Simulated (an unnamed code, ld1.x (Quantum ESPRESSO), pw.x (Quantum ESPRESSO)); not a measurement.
**caesium (Cs): does the PAW potential hold in the solid?**

```json
{
 "Element": "Cs (Z = 55)",
 "Generator": "ld1.x (Quantum ESPRESSO) 7.5",
 "Type": "PAW",
 "Functional": "PBE",
 "Relativity": "scalar-relativistic",
 "Frozen core": "[Kr] 4d10",
 "Valence charge": "9",
 "Reference configuration": "5s2 5p6 5d0.5 6s0.5 6p0",
 "Partial waves": "5s (bound): rcut 2.25, rcutus 2.30 bohr; 6s (bound): rcut 2.25, rcutus 2.30 bohr; 5p (bound): rcut 3.75, rcutus 4.05 bohr; 6p (bound, empty): rcut 3.75, rcutus 4.05 bohr; 5d (bound): rcut 3.45, rcutus 4.50 bohr; 5d channel at 1.05 Ry: rcut 3.45, rcutus 4.50 bohr",
 "Local potential": "all-electron potential smoothed inside 4.00 bohr (lloc = -1)",
 "Core correction": "Bessel-smoothed model core, default radius (core density twice the valence density)",
 "Augmentation charge": "BESSEL, radius 2.00 bohr"
}
```

Atomic tests: cutoffs needed: 8 Ry and 10 Ry (the cutoffs (Ry, on a coarse ladder) from which the occupation-weighted sum of valence levels, in a spherical-Bessel basis at the reference potential, stays within 10 and 1 mRy of its value at 400 Ry); ghost test: no extra level below or beside the all-electron valence levels (s, p, d, f tested) (spherical-Bessel basis up to 400 Ry, 20 bohr box); configuration tests: test run stopped at test 4 of 7 (negative rho).

Crystal test: diamond Cs in pw.x 7.5, no spin, 8³ k-points, Fermi–Dirac smearing 0.01 Ry, cutoffs 40/320 Ry. The lattice is a test structure that the element need not adopt, and mesh and smearing are coarse.

pw.x input:

```
&control
  calculation='scf', prefix='x', pseudo_dir='./', outdir='./tmp', tstress=.true., disk_io='none'
/
&system
  ibrav=0, nat=2, ntyp=1, ecutwfc=40, ecutrho=320, nbnd=17,
  occupations='smearing', smearing='fd', degauss=0.01
/
&electrons
  conv_thr=1e-09, mixing_beta=0.4, electron_maxstep=70
/
ATOMIC_SPECIES
Cs 1.0 Cs.UPF
CELL_PARAMETERS angstrom
  0.00000000 5.73078653 5.73078653
  5.73078653 0.00000000 5.73078653
  5.73078653 5.73078653 0.00000000
ATOMIC_POSITIONS crystal
Cs 0.0000 0.0000 0.0000
Cs 0.2500 0.2500 0.2500
K_POINTS automatic
8 8 8 0 0 0
```

```bash
pw.x < Cs.scf.in > Cs.scf.out
```

Problem. How does the run end?

Solution. It converges; the pressure is 0.02 GPa against -0.00 GPa from all-electron LAPW. This is a poor potential for the solid. Atomic configuration tests: test run stopped at test 4 of 7 (negative rho). The log shows:

```
     Exchange-correlation= SLA  PW   PBX  PBC
     number of k points=    29  Fermi-Dirac smearing, width (Ry)=  0.0100
     iteration #  1     ecut=    40.00 Ry     beta= 0.40
     total energy              =    -831.49393600 Ry
     estimated scf accuracy    <       0.06250132 Ry
     iteration #  2     ecut=    40.00 Ry     beta= 0.40
     total energy              =    -831.48766727 Ry
     estimated scf accuracy    <       0.01827579 Ry
     iteration #  3     ecut=    40.00 Ry     beta= 0.40
     total energy              =    -831.48947940 Ry
     estimated scf accuracy    <       0.00067028 Ry
     iteration #  4     ecut=    40.00 Ry     beta= 0.40
     total energy              =    -831.49011182 Ry
     estimated scf accuracy    <       0.00052080 Ry
     [... 17 iterations left out ...]
     iteration # 22     ecut=    40.00 Ry     beta= 0.40
     total energy              =    -831.49035897 Ry
     estimated scf accuracy    <       0.00000006 Ry
     iteration # 23     ecut=    40.00 Ry     beta= 0.40
     total energy              =    -831.49035891 Ry
     estimated scf accuracy    <       0.00000016 Ry
     iteration # 24     ecut=    40.00 Ry     beta= 0.40
     total energy              =    -831.49035894 Ry
     estimated scf accuracy    <       0.00000002 Ry
     iteration # 25     ecut=    40.00 Ry     beta= 0.40
     the Fermi energy is     0.3323 ev
!    total energy              =    -831.49035894 Ry
     estimated scf accuracy    <          9.7E-10 Ry
     smearing contrib. (-TS)   =      -0.00979178 Ry
     The total energy is F=E-TS. E is the sum of the following terms:
     one-electron contribution =     -50.98833916 Ry
     hartree contribution      =      37.89579680 Ry
     xc contribution           =    -115.87843299 Ry
     ewald contribution        =     -40.29049603 Ry
     one-center paw contrib.   =    -662.21909577 Ry
     convergence has been achieved in  25 iterations
          total   stress  (Ry/bohr**3)                   (kbar)     P=        0.17
     Message from routine punch:
     Nothing written, as per user request (disk_io='none')
```

Run time: one of the runs behind this took 2.2 s (wall time) on one thread of Intel Xeon 6975P-C. The machine was shared with other jobs.
